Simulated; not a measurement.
# NaCoO2: the cost of one run

Program: an electronic-structure code. Level of theory: DFT PBE+U (U_eff = 3.3 eV on Co 3d), scalar-relativistic, plane waves, PAW. These are calculated values, not measurements.

## 1. The structure to begin with

It takes space group R-3m (No. 166, trigonal). The conventional cell has a = 2.881 Å, b = 2.881 Å, c = 15.440 Å, α = 90.00°, β = 90.00°, γ = 120.00°. Around Na (site symmetry -3m) lie 6 O at 2.30 Å. Around Co (site symmetry -3m) lie 6 O at 1.93 Å. O (site symmetry 3m) has 3 Co at 1.93 Å and 3 Na at 2.30 Å as nearest neighbours.

As a file:

```
Na Co O
1.0
     1.44068    0.83178    5.14666
    -1.44068    0.83178    5.14666
     0.00000   -1.66356    5.14666
Na Co O
1 1 2
Direct
  0.00000 0.00000 0.00000
  0.50000 0.50000 0.50000
  0.23059 0.23059 0.23059
  0.76941 0.76941 0.76941
```

The moments start at Co 4.00 μB.

## 2. First run, at the start cell

The input, input.yaml:

```yaml
crystal:
  lattice:
    - [1.4406845822, 0.8317796313, 5.146655142]
    - [-1.4406845822, 0.8317796313, 5.146655142]
    - [0.0, -1.6635592627, 5.146655142]
  atoms:
    - { symbol: Na, position: [0.0, 0.0, 0.0] }
    - { symbol: Co, position: [0.5, 0.5, 0.5], spin: 4.0 }
    - { symbol: O, position: [0.23059294, 0.23059294, 0.23059294] }
    - { symbol: O, position: [0.76940706, 0.76940706, 0.76940706] }
basis:
  ecutwfc: 420
  ecutrho_ratio: 4
kpoints:
  mp_grid: { grid: [6, 6, 6] }
hamiltonian:
  xc: pbe
  hubbard: { sites: [{ species: Co, l: d, u_eff: 3.3 }] }
  pseudopotentials: { kind: paw, frozen_core: stored }
scf:
  occupations: { method: gaussian, width: 0.05 }
output:
  forces: true
  stress: true
  eigenvalues: true
  populations: true
  hubbard: { sites: [{ species: Co, l: d }] }
magnetization:
  spin_polarized: true
```

Started as:

```console
dft run input.yaml --threads 2 --pin off --max-ram 5120MiB --backend cpu --events-out ev --progress --plain --runs-dir out
```

**Question.** How long does this run take on 2 threads of Intel Xeon at 2.70GHz, shared host, and how much memory does it need?

About 81 s, with a peak of 0.7 GiB.
